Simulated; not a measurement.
# K2PtBr6: the cost of one run

Method: DFT PBEsol+U (U_eff = 4 eV on Pt d), plane waves, PAW, no spin–orbit coupling unless a run says so.

### Step 1. The starting structure

The structure is cubic, space group Fm-3m (No. 225). Conventional cell: a = 10.350 Å, b = 10.350 Å, c = 10.350 Å, α = 90.00°, β = 90.00°, γ = 90.00°. Around K (site symmetry -43m) lie 12 Br at 3.66 Å. Pt (site symmetry m-3m) has 6 Br at 2.54 Å as nearest neighbours. Br (site symmetry 4mm) is surrounded by 1 Pt at 2.54 Å and 4 K at 3.66 Å.

As a file:

```
CELL_PARAMETERS angstrom
0.00000 5.17500 5.17500
5.17500 0.00000 5.17500
5.17500 5.17500 0.00000
ATOMIC_POSITIONS crystal
K 0.25000 0.25000 0.25000
K 0.75000 0.75000 0.75000
Pt 0.00000 0.00000 0.00000
Br 0.75500 0.24500 0.24500
Br 0.24500 0.75500 0.75500
Br 0.24500 0.75500 0.24500
Br 0.75500 0.24500 0.75500
Br 0.24500 0.24500 0.75500
Br 0.75500 0.75500 0.24500
```

An earlier series on this cell reached its lowest free state from «ferromagnetic start, free, symmetry kept, no search», perhaps among other starts (it ended without moments).

### Step 2. Total moment locked, 4.40 μB per cell

Input file input.yaml:

```yaml
crystal:
  lattice:
    - [0.0, 5.17499895, 5.17499895]
    - [5.17499895, 0.0, 5.17499895]
    - [5.17499895, 5.17499895, 0.0]
  atoms:
    - { symbol: K, position: [0.25, 0.25, 0.25] }
    - { symbol: K, position: [0.75, 0.75, 0.75] }
    - { symbol: Pt, position: [0.0, 0.0, 0.0], spin: 4.4 }
    - { symbol: Br, position: [0.755, 0.245, 0.245] }
    - { symbol: Br, position: [0.245, 0.755, 0.755] }
    - { symbol: Br, position: [0.245, 0.755, 0.245] }
    - { symbol: Br, position: [0.755, 0.245, 0.755] }
    - { symbol: Br, position: [0.245, 0.245, 0.755] }
    - { symbol: Br, position: [0.755, 0.755, 0.245] }
basis:
  ecutwfc: 420
  ecutrho_ratio: 4
kpoints:
  mp_grid: { grid: [3, 3, 3] }
hamiltonian:
  xc: pbesol
  hubbard:
    sites:
      - { site: 2, l: d, u_eff: 4.0, starting_ns: [{ spin: up, occupation_matrix: s2up }, { spin: down, occupation_matrix: s2down }] }
    occupation_matrices:
      s2up:
        matrix:
          - [0.97, 0.0, 0.0, 0.0, 0.0]
          - [0.0, 0.97, 0.0, 0.0, 0.0]
          - [0.0, 0.0, 0.97, 0.0, 0.0]
          - [0.0, 0.0, 0.0, 0.97, 0.0]
          - [0.0, 0.0, 0.0, 0.0, 0.97]
      s2down:
        matrix:
          - [0.02, 0.0, 0.0, 0.0, 0.0]
          - [0.0, 0.02, 0.0, 0.0, 0.0]
          - [0.0, 0.0, 0.02, 0.0, 0.0]
          - [0.0, 0.0, 0.0, 0.02, 0.0]
          - [0.0, 0.0, 0.0, 0.0, 0.97]
    ns_hold: { iters: 8 }
scf:
  occupations: { method: gaussian, width: 0.05 }
  lower_state_search: "off"
  max_iter: 150
output:
  forces: true
  stress: true
  eigenvalues: true
  populations: true
  hubbard: { sites: [{ site: 2, l: d }] }
magnetization:
  spin_polarized: true
  initial_magnetization: 4.4
  spin_locking: { lock_magnetization: hard }
```

The typed matrices put 0.97 on the chosen orbitals and 0.02 on the others, and are held for 8 cycles. The lock stays on to the end, so the result is a constrained state.

The run is started by

```bash
> dft run input.yaml --threads 4 --pin off --max-ram 6144MiB --backend cpu --events-out ev --progress --plain --runs-dir out
```

**Question.** How long does this run take on 4 threads of Arm Neoverse V1, shared host, and how much memory does it need?

About 11 s, with a peak of 0.84 GiB.
